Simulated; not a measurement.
Level of theory: DFT PBE, scalar-relativistic, plane waves, PAW. Cutoff 420 eV, Γ-centred meshes of about 0.25 Å⁻¹ or finer for metals and 0.3 Å⁻¹ for insulators (2π included), Gaussian smearing. No spin polarisation.

Temperature and zero-point effects are left out.

Compare these two cells of Mg3Ge3N2, each relaxed at this level.

A.

```yaml
crystal:
  lattice:
    - [3.13089, 0.00000, 0.00000]
    - [0.00000, 3.13089, 0.00000]
    - [0.00000, 0.00000, 12.51002]
  atoms:
    - { symbol: Mg, position: [0.50000, 0.50000, 0.66946] }
    - { symbol: Mg, position: [0.50000, 0.50000, 0.33054] }
    - { symbol: Mg, position: [0.00000, 0.00000, 0.50000] }
    - { symbol: Ge, position: [0.50000, 0.50000, 0.00000] }
    - { symbol: Ge, position: [0.00000, 0.00000, 0.16507] }
    - { symbol: Ge, position: [0.00000, 0.00000, 0.83493] }
    - { symbol: N, position: [0.00000, 0.00000, 0.67839] }
    - { symbol: N, position: [0.00000, 0.00000, 0.32161] }
```

B.

```yaml
crystal:
  lattice:
    - [1.61628, 0.93316, 13.86166]
    - [-1.61628, 0.93316, 13.86166]
    - [0.00000, -1.86632, 13.86166]
  atoms:
    - { symbol: Mg, position: [0.71961, 0.71961, 0.71961] }
    - { symbol: Mg, position: [0.28039, 0.28039, 0.28039] }
    - { symbol: Mg, position: [0.00000, 0.00000, 0.00000] }
    - { symbol: Ge, position: [0.88257, 0.88257, 0.88257] }
    - { symbol: Ge, position: [0.11743, 0.11743, 0.11743] }
    - { symbol: Ge, position: [0.50000, 0.50000, 0.50000] }
    - { symbol: N, position: [0.36586, 0.36586, 0.36586] }
    - { symbol: N, position: [0.63414, 0.63414, 0.63414] }
```

Question: Which would you expect to be lower, and how large is the difference?

Answer: B is lower, by 69 meV/atom. A has space group P4/mmm (No. 123), 15.3 Å³/atom and no gap on its mesh; B has space group R-3m (No. 166), 15.7 Å³/atom and no gap. Counting Ge or N atoms around Mg (for each partner element, those within 1.25 times its shortest distance or 1.15 times the sum of covalent radii, where it is the nearest in units of that sum or under 1.3; a plus sign parts groups by distance over the sum of covalent radii; a slash parts the counts of unlike sites), A has Mg 2/8 and B has Mg 3+3/6. In A, around Mg on a site of symmetry 4mm lie 4 N at 2.22 Å and 4 Ge at 3.03 Å; Ge on a site of symmetry 4/mmm has 12 Ge at 3.03–3.13 Å; N has 1 Ge at 1.96 Å and 5 Mg at 2.22–2.23 Å; 2 more sites not described. In B, Mg on a site of symmetry 3m has 3 N at 2.05 Å, 3 Mg at 2.89 Å, 6 Mg at 3.23 Å and 3 Ge at 3.27 Å; Ge on a site of symmetry 3m is surrounded by 3 Ge at 2.77 Å, 6 Ge at 3.23 Å and 3 Mg at 3.27 Å; N has 3 Mg at 2.05 Å and 3 Mg at 2.31 Å; 2 more sites not described. Both come from trial cells of a structure search.

Cells relaxed within their symmetry can be saddle points.

The preference for B probably reflects how nitrogen and germanium share the bonding. In B, nitrogen binds only to magnesium, the most electropositive element present, and the cell separates into Mg-N and Ge slabs. The former has the charge-balanced composition Mg3N2, which leaves germanium formally near zero-valent. In A, each nitrogen gives up one magnesium neighbour for a Ge-N contact at 1.96 Å, and one magnesium site keeps only two nitrogen neighbours, so less is gained from ionic Mg-N bonding.

The germanium slabs point the same way: B has Ge-Ge contacts at 2.77 Å, whereas those in A start at 3.03 Å. Even the shorter ones are long for a covalent single bond, which suggests delocalised, electron-deficient bonding rather than the tetrahedral network of elemental germanium, and fits the absence of a gap in both cells. B's layering also hints at a tendency to separate into magnesium nitride and germanium, so its advantage over A doesn't establish it as a stable ternary compound.

Run times: of two of the runs behind this (PBE cell relaxation; inputs of 8 atoms), the shorter needed 7.8 min of wall time and the longer 10 min, on one thread of Intel Xeon at 2.5 GHz (Skylake/Cascade Lake). Launch command: `dft run input.yaml --threads 1 --pin off --max-ram 2560MiB --backend cpu --events-out ev --progress --plain --runs-dir out`. The hosts were shared, so the times are rough. The program was a development build.
